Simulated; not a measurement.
The calculation used DFT PBE, scalar-relativistic, plane waves, PAW. All cells share a 420 eV cutoff and Γ-centred k meshes spaced about 0.3 Å⁻¹ or finer (0.25 for metals, 2π included). No spin polarisation.

Relaxed structures of NbSe2I, with energies over the first row. Coordination counts I or Se atoms around Nb (for each partner element, those within 1.25 times its shortest distance or 1.15 times the sum of covalent radii, where it is the nearest in units of that sum or under 1.3).

| # | form | sites | V (Å³/atom) | coordination | ΔE (meV/atom) |
| --- | --- | --- | --- | --- | --- |
| 1 | P-3m1 | Nb 1a; Se 2d; I 1b | 28.9 | Nb 6 | 0 |
| 2 | P3m1 | Nb 1a; Se 1b, 1c; I 1b | 29.7 | Nb 6 | 1 |
| 3 | Amm2 | Nb 2b; Se 4d; I 2a | 48.4 | Nb 6 | 73 |

A further structure, relaxed alike:

```
CELL_PARAMETERS angstrom
1.81276 -7.60504 0.00000
1.81276 7.60504 0.00000
0.00000 0.00000 8.15713
ATOMIC_POSITIONS crystal
Nb 0.76278 0.23722 0.25000
Nb 0.23722 0.76278 0.75000
Se 0.82332 0.17668 0.57275
Se 0.17668 0.82332 0.07275
Se 0.17668 0.82332 0.42725
Se 0.82332 0.17668 0.92725
I 0.58636 0.41364 0.75000
I 0.41364 0.58636 0.25000
```

Question: Place it among the others.

Answer: It is the lowest, 80 meV/atom below row 1, with space group Cmcm (No. 63) and 28.1 Å³/atom. Counting I or Se atoms around Nb, this cell has Nb 8 and row 1 has Nb 6. Nb has 6 Se at 2.66–2.79 Å and 2 I at 2.92 Å; around Se lie 3 Nb at 2.66–2.79 Å, 1 Se at 2.89 Å and 2 Se at 3.11 Å; around I lie 2 Nb at 2.92 Å.

The k mesh leaves some 4 meV/atom of noise in the energy of each metallic cell. Weakly bound directions are ill-defined at this level, which has no dispersion term (Cmcm, P-3m1, P3m1, Amm2), and this can change margins and order among such cells. Spin–orbit coupling, which can matter for I, is left out. Cells relaxed within their symmetry can be saddle points. Some types were kept out of the candidates beforehand, so the set may lack a known form.

Cost: 4 of the runs behind this (PBE cell relaxation; inputs of 4 to 8 atoms) took 2.2 to 11 min of wall time each, on one thread of Arm Neoverse V2. Launch command: `dft run input.yaml --threads 1 --pin off --max-ram 2560MiB --backend cpu --events-out ev --progress --plain --runs-dir out`. The hosts were shared with other jobs. The program was a development build.
